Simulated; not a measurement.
Theory: DFT PBE, scalar-relativistic, plane waves, PAW. All cells share a 420 eV cutoff and Γ-centred k meshes spaced at most about 0.3 Å⁻¹ (about 0.25 or finer for metals, 2π included). No spin polarisation.

Temperature and zero-point effects are left out.

Question: Order these relaxed structures of ScAl₃P₂ by energy, lowest first, with the energy over the lowest of them.
A.

```
CELL_PARAMETERS angstrom
4.90894 0.00000 0.00000
0.00000 4.90894 0.00000
0.00000 0.00000 4.98243
ATOMIC_POSITIONS crystal
Sc 0.00000 0.00000 0.83749
Al 0.50000 0.00000 0.20167
Al 0.00000 0.50000 0.20167
Al 0.50000 0.50000 0.53857
P 0.50000 0.00000 0.69467
P 0.00000 0.50000 0.69467
```

B.

```
CELL_PARAMETERS angstrom
0.00000 3.90154 3.97045
3.44120 0.00000 3.97045
3.44120 3.90154 0.00000
ATOMIC_POSITIONS crystal
Sc 0.75101 0.75101 0.24899
Al 0.62104 0.25619 0.74381
Al 0.25619 0.62104 0.37896
Al 0.11876 0.11876 0.88124
P 0.20965 0.20965 0.29035
P 0.70965 0.70965 0.79035
```

C.

```
CELL_PARAMETERS angstrom
3.86655 0.00000 0.00000
0.00000 3.86655 0.00000
0.00000 0.00000 6.65571
ATOMIC_POSITIONS crystal
Sc 0.50000 0.50000 0.00000
Al 0.00000 0.00000 0.00000
Al 0.50000 0.00000 0.66844
Al 0.00000 0.50000 0.33156
P 0.50000 0.00000 0.30694
P 0.00000 0.50000 0.69306
```

Answer: C (0 meV/atom), B (19 meV/atom), A (204 meV/atom). Forms: C P-4m2; B Fmm2; A P4mm. Counting P atoms around Al and Sc (those within 1.25 times the shortest such distance or 1.15 times the sum of covalent radii, 1.27 where that leaves under three; a plus sign parts nearer from farther groups; the shortest distance is added where it exceeds 1.18 times the sum of covalent radii; a slash parts the counts of unlike sites): C has Sc 4, Al 4 from 2.8 Å/1+4; B has Sc 4, Al 2+2/4 from 2.7 Å; A has Sc 4, Al 2/4. Origin: A and C, invented; B, invented, then shaken at random and relaxed again. Shaken at random and relaxed again, A falls into B, 186 meV/atom lower, so it is a saddle point or a shallow minimum.

The k mesh leaves some 4 meV/atom of noise in the energy of each metallic cell. Cells without such a test can be saddle points. Some structure types and database cells were kept out of the candidates from the start, so a known form may be missing.
